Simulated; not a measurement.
Method: DFT PBE, scalar-relativistic, plane waves, PAW. All cells share a 420 eV cutoff and Γ-centred k meshes spaced at most about 0.3 Å⁻¹ (2π included). No spin polarisation.

Temperature and zero-point effects are left out.

Problem. Which of these relaxed structures of Al3BAs4 is the lowest in energy?
1. Space group P-4m2 (No. 115), tetragonal, a = 3.861 Å, c = 11.255 Å. Al on a site of symmetry 2mm is surrounded by 4 As at 2.44–2.45 Å; around Al on a site of symmetry -4m2 lie 4 As at 2.44 Å; around B lie 4 As at 2.24 Å; around As on its first site lie 4 Al at 2.44 Å; 1 more site not described.
2. Space group P3m1 (No. 156), trigonal, a = 3.882 Å, c = 12.962 Å. Around Al on its first site lie 4 As at 2.42–2.50 Å; Al on its second site is surrounded by 4 As at 2.42–2.47 Å; B has 1 As at 2.11 Å and 3 As at 2.34 Å; As on its first site is surrounded by 3 B at 2.34 Å and 1 Al at 2.50 Å; 4 more sites not described.

Solution. 1. The other, cell 2, lies 24 meV/atom higher. Counting As atoms around Al and B (those within 1.25 times the shortest such distance or 1.15 times the sum of covalent radii; a plus sign parts nearer from farther groups): cell 1 has Al 4, B 4; cell 2 has Al 4, B 1+3. Both come from invented guesses. Shaken at random and relaxed again, cell 1 came back. The lowest form computed isn't among them: it has Al and B ordered on zinc blende sites, space group P-43m (No. 215), 20.9 Å³/atom and lies 16 meV/atom below the best shown.

Cells without such a test can be saddle points. Some types were kept out of the candidates beforehand, so the set may lack a known form.
